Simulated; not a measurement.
The elements of this relaxed trial crystal are hidden behind letters.

```
lattice vectors (Å)
   5.0455    0.0000    0.0000
  -2.5228    4.3696    0.0000
   0.0000    0.0000    5.7188
fractional positions
X 0.0000 0.0000 0.5000
X 0.3333 0.6667 0.2522
X 0.3333 0.6667 0.7478
X 0.6667 0.3333 0.2522
X 0.6667 0.3333 0.7478
Z 0.0000 0.0000 0.0000
Q 0.5000 0.0000 0.0000
Q 0.5000 0.0000 0.5000
Q 0.5000 0.5000 0.0000
Q 0.5000 0.5000 0.5000
Q 0.0000 0.5000 0.0000
Q 0.0000 0.5000 0.5000
```

All numbers below come from DFT PBE, scalar-relativistic, plane waves, PAW. Cutoff 420 eV, Γ-centred 12×12×8 mesh (12-atom cell), Gaussian smearing of 0.10 eV, no spin polarisation.

| Item | Value |
| --- | --- |
| Space group | P6/mmm (No. 191) |
| Conventional cell | a = 5.046 Å, c = 5.719 Å |
| Volume per atom | 10.51 Å³ |
| Density | 6.64 g/cm³ |
| Formation energy | −1.07 eV/atom |
| Gap on the 12×12×8 mesh of the 12-atom cell | 0 eV (a metal) |

Energies are uncorrected and count from the elements' standard states at the same level.

Problem. X is a d-block element of period 4, Z is a d-block element of period 6 and Q is a p-block element of period 2. Which elements are they?

Solution. X = Ti, Z = Ta, Q = N, so the formula is TaTi5N6. Density times volume gives a mean mass of 6.64 × 10.51/1.6605 = 42.0 u per atom, and this set has 42.0 u. Ti on a site of symmetry 6/mmm is surrounded by 6 N at 2.52 Å and 2 Ta at 2.86 Å; Ta is surrounded by 6 N at 2.52 Å, 2 Ti at 2.86 Å and 12 Ti at 3.25 Å; N on its first site is surrounded by 4 Ti at 2.05 Å, 2 Ta at 2.52 Å and 4 N at 2.52 Å; 2 more sites not described. Other sets within the hints have nearly the same mass, so mass alone doesn't settle it; this one was computed.

Spin–orbit coupling, which can matter for Ta, is left out. A structure relaxed within its symmetry needn't be a true minimum. Another cell of TaTi5N6 relaxed alike, in P4/mmm, lies 0.50 eV/atom lower, so this cell isn't the stable form at this level.

Wall time of the runs with 12 atoms in the input, where recorded: PBE single point, 2.2 min; PBE cell relaxation (3 runs), 6.2 to 9.2 min each. They ran on one thread of Intel Xeon at 2.5 GHz (Skylake/Cascade Lake). Launch command: `dft run input.yaml --threads 1 --pin off --max-ram 2560MiB --backend cpu --events-out ev --progress --plain --runs-dir out`. Each time covers all that its run computed. The hosts were shared, and the program was a development build.
